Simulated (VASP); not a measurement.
# Sn: phonon dispersion from a supercell

Sn, Fd-3m (no. 227), 2 atoms in the cell. R2SCAN, phonon dispersion from a supercell; PAW potentials Sn_d (PBE set).

Geometry: relaxed with this functional; Supercell: 2 × 2 × 2.

## Input

INCAR.step1:
```
SYSTEM = Sn
PREC     = Accurate       ! precision mode
ENCUT    = 280            ! plane-wave cutoff, eV
EDIFF    = 1E-7           ! SCF threshold, eV
ISMEAR   = 1              ! smearing method
SIGMA    = 0.2            ! smearing width, eV
LREAL    = .FALSE.        ! projectors in reciprocal space
LASPH    = .TRUE.         ! aspherical terms in the spheres
ALGO     = Normal         ! electronic algorithm
NELM     = 120            ! most SCF steps
LWAVE    = .FALSE.        ! write WAVECAR
LCHARG   = .FALSE.        ! write CHGCAR
METAGGA  = R2SCAN         ! meta-GGA
LMIXTAU  = .TRUE.       
LPHON_DISPERSION= .TRUE.       
PHON_NWRITE= -2           
KPAR     = 2            
IBRION   = 6              ! ionic algorithm
NFREE    = 2            
POTIM    = 0.015          ! step
NSW      = 1              ! ionic steps
ISIF     = 2              ! what is computed and relaxed
```

INCAR.step2, as INCAR.step1 but for:
```
+ CHECKPOINT_FD = CONTINUE
+ PHON_DOS = 2
```

KPOINTS:
```
Automatic mesh
0
Gamma
  5 5 5
  0 0 0
```

QPOINTS.step1:
```
path GXWKGLUWLK,UX
8
line-mode
reciprocal
 0.0000000000  0.0000000000  0.0000000000  G
 0.5000000000  0.0000000000  0.5000000000  X

 0.5000000000  0.0000000000  0.5000000000  X
 0.5000000000  0.2500000000  0.7500000000  W

 0.5000000000  0.2500000000  0.7500000000  W
 0.3750000000  0.3750000000  0.7500000000  K

 0.3750000000  0.3750000000  0.7500000000  K
 0.0000000000  0.0000000000  0.0000000000  G

 0.0000000000  0.0000000000  0.0000000000  G
 0.5000000000  0.5000000000  0.5000000000  L

 0.5000000000  0.5000000000  0.5000000000  L
 0.6250000000  0.2500000000  0.6250000000  U

 0.6250000000  0.2500000000  0.6250000000  U
 0.5000000000  0.2500000000  0.7500000000  W

 0.5000000000  0.2500000000  0.7500000000  W
 0.5000000000  0.5000000000  0.5000000000  L

 0.5000000000  0.5000000000  0.5000000000  L
 0.3750000000  0.3750000000  0.7500000000  K

 0.6250000000  0.2500000000  0.6250000000  U
 0.5000000000  0.0000000000  0.5000000000  X
```

QPOINTS.step2:
```
q mesh
0
Gamma
  10 10 10
  0 0 0
```

POSCAR:
```
Sn
 1.0000000000000000
     0.0000000000000000    6.5680606381681779    6.5680606381681779
     6.5680606381681779    0.0000000000000000    6.5680606381681779
     6.5680606381681779    6.5680606381681779    0.0000000000000000
 Sn
  16
Direct
  0.3750000000000000  0.3750000000000000  0.3750000000000001
  0.3749999999999998  0.3749999999999998  0.8750000000000003
  0.3749999999999999  0.8750000000000002  0.3750000000000003
  0.3750000000000000  0.8750000000000000  0.8750000000000001
  0.8750000000000002  0.3749999999999999  0.3750000000000003
  0.8750000000000000  0.3750000000000000  0.8750000000000001
  0.8750000000000002  0.8750000000000002  0.3750000000000003
  0.8750000000000000  0.8750000000000000  0.8750000000000001
  0.2500000000000000  0.2500000000000000  0.2500000000000000
  0.2499999999999999  0.2499999999999999  0.7500000000000002
  0.2499999999999999  0.7500000000000001  0.2500000000000001
  0.2499999999999999  0.7500000000000002  0.7500000000000002
  0.7500000000000001  0.2499999999999999  0.2500000000000001
  0.7500000000000002  0.2499999999999999  0.7500000000000002
  0.7500000000000002  0.7500000000000002  0.2500000000000000
  0.7500000000000000  0.7500000000000000  0.7500000000000001
```

Commands (each step's output is kept before the next begins):
```
cat potpaw_PBE.64/Sn_d/POTCAR > POTCAR
cp INCAR.step1 INCAR
cp QPOINTS.step1 QPOINTS
mpirun -np 8 vasp_std > vasp.out
cp INCAR.step2 INCAR
cp QPOINTS.step2 QPOINTS
mpirun -np 8 vasp_std > vasp.out
```

## Result

- Vibrational free energy at 300 K (eV/atom): -0.0530
- Highest frequency (cm⁻¹): 187
- Zero-point energy (eV/atom): 0.0230
- Vibrational entropy at 300 K (k_B/atom): 5.159

Frequencies at the special points (cm⁻¹):

| point | branches |
|---|---|
| X | 44, 44, 152, 152, 179, 179 |
| U | 43, 74, 139, 149, 181, 183 |
| K | 43, 74, 139, 149, 181, 183 |
| L | 38, 38, 137, 158, 186, 186 |
| W | 65, 65, 142, 142, 182, 182 |

Harmonic vibrations by temperature:

| K | free energy (meV/atom) | entropy (k_B/atom) | C_V (k_B/atom) |
|---|---|---|---|
| 0 | 23.0 | 0.000 | 0.000 |
| 50 | 21.3 | 0.994 | 1.317 |
| 100 | 14.3 | 2.239 | 2.250 |
| 200 | -13.3 | 4.007 | 2.770 |
| 300 | -53.0 | 5.159 | 2.893 |
| 400 | -101.3 | 5.998 | 2.938 |
| 600 | -215.7 | 7.197 | 2.971 |
| 800 | -347.4 | 8.053 | 2.983 |
| 1000 | -492.2 | 8.720 | 2.989 |

Limits: electronic excitations aren't in the free energies; the smearing width of 0.2 eV wasn't varied; the cell was relaxed beforehand at a higher cutoff and on a dense mesh; whether these settings would do for relaxing it wasn't tried; k meshes are divided by the supercell and rounded up, and q points that don't fit into a supercell are interpolated.

VASP 6.6.1 took 4718 s on 8 cores (Intel Xeon Platinum 8259CL @ 2.50GHz (Skylake/Cascade Lake)), a shared host.
